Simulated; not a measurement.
All numbers below come from DFT PBE, scalar-relativistic, plane waves, PAW. Cutoff 420 eV, Γ-centred meshes of about 0.25 Å⁻¹ or finer for metals and 0.3 Å⁻¹ for insulators (2π included), Gaussian smearing. Collinear spin where magnetic atoms keep a moment.

These are static total energies at zero pressure.

Two forms of TiNb2Te4 were relaxed alike.

A. (ferromagnetic moments up to 0.7 μB)

```xyz
7
Lattice="7.3312 -1.8787 0.0000 7.3312 1.8787 0.0000 -2.2667 0.0000 6.2244" Properties=species:S:1:pos:R:3 pbc="T T T"
Ti    0.0000    0.0000    0.0000
Nb    2.8323    0.0000    1.9256
Nb    9.5634    0.0000    4.2988
Te    4.3795    0.0000    4.2350
Te    8.0162    0.0000    1.9894
Te   12.1192    0.0000    0.9911
Te    0.2765    0.0000    5.2333
```

B. (no moments)

```xyz
7
Lattice="3.6565 0.0000 0.0000 -1.8283 3.1667 0.0000 0.0000 0.0000 15.5337" Properties=species:S:1:pos:R:3 pbc="T T T"
Ti    0.0000    0.0000    0.0000
Nb    0.0000    0.0000   11.8473
Nb    0.0000    0.0000    3.6864
Te    1.8283    1.0556    9.9912
Te    0.0000    2.1111    1.8150
Te    1.8283    1.0556   13.7187
Te    0.0000    2.1111    5.5425
```

Question: Which is lower in energy, and by how much?

Answer: A is lower, by 8 meV/atom. A has space group C2/m (No. 12), 24.5 Å³/atom and no gap on its mesh; B has space group P-3m1 (No. 164), 25.7 Å³/atom and no gap. Counting Te atoms around Nb and Ti (those within 1.25 times the shortest such distance or 1.15 times the sum of covalent radii), A and B both have Ti 6, Nb 6. Their magnetic states differ too, which can make part of the margin. Both come from trial cells of a structure search.

The k mesh leaves some 4 meV/atom of noise in the energy of each metallic cell. Weakly bound directions are ill-defined at this level, which has no dispersion term (P-3m1), and this can change margins and order among such cells. Spin–orbit coupling, which can matter for Te, is left out. Another magnetic order may lie lower. Trial moments fell under 0.15 μB along the way in P-3m1; another start might hold them. Cells relaxed within their symmetry can be saddle points.

Wall times with 7 atoms in the input, where recorded: PBE single point, 40 s on one thread; PBE cell relaxation (2 runs), 7.3 to 8.1 min each on 1 to 4 threads. They ran on Intel Xeon at 2.5 GHz (Skylake/Cascade Lake). Launch command of the longest: `dft run input.yaml --threads 4 --pin off --max-ram 10240MiB --backend cpu --events-out ev --progress --plain --runs-dir out`. The times give a sense of scale, and aren't a controlled comparison. The hosts were shared, so the times are rough. The program was a development build.
